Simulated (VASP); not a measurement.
A run of VASP 6.6.1 is set up as follows.

The input INCAR:

```
SYSTEM = CsH
ALGO = Fast
EDIFF = 1E-7
ENCUT = 520
GGA = PE
ISIF = 2
ISMEAR = 0
LASPH = .TRUE.
LCHARG = .FALSE.
LREAL = .FALSE.
LWAVE = .FALSE.
NBANDS = 12
NELM = 100
PREC = Accurate
SIGMA = 0.001
```

KPOINTS

```
k-points
0
G
  4 4 4
  0 0 0
```

POSCAR

```
CsH
1.0
    3.8130899022      0.0000000000      0.0000000000
    0.0000000000      3.8130899022      0.0000000000
    0.0000000000      0.0000000000      3.8130899022
Cs H
1 1
Direct
    0.0000000000      0.0000000000      0.0000000000
    0.5000000000      0.5000000000      0.5000000000
```

Potentials or basis: VASP PAW PBE potentials, release 64 (Cs_sv, H).

Launch:

```console
$ cat potpaw_PBE.64/Cs_sv/POTCAR potpaw_PBE.64/H/POTCAR > POTCAR
$ mpirun -np 1 vasp_std > vasp.out
```

Q: What does it give for the pressure?

A: 0.5 GPa.

Q: Estimate the band gap on the k mesh.

A: 2.64 eV, indirect (least direct gap 2.72 eV).

Caveat: spin-orbit coupling is left out, which moves the levels of the heavy elements. A k mesh can miss the band edges.

Time and hardware: the PBE single point behind this (2 atoms in its input) took 5.5 s of wall time on one MPI rank of Intel Xeon Platinum 8375C (Ice Lake). The host was shared with other jobs, which can slow a run.
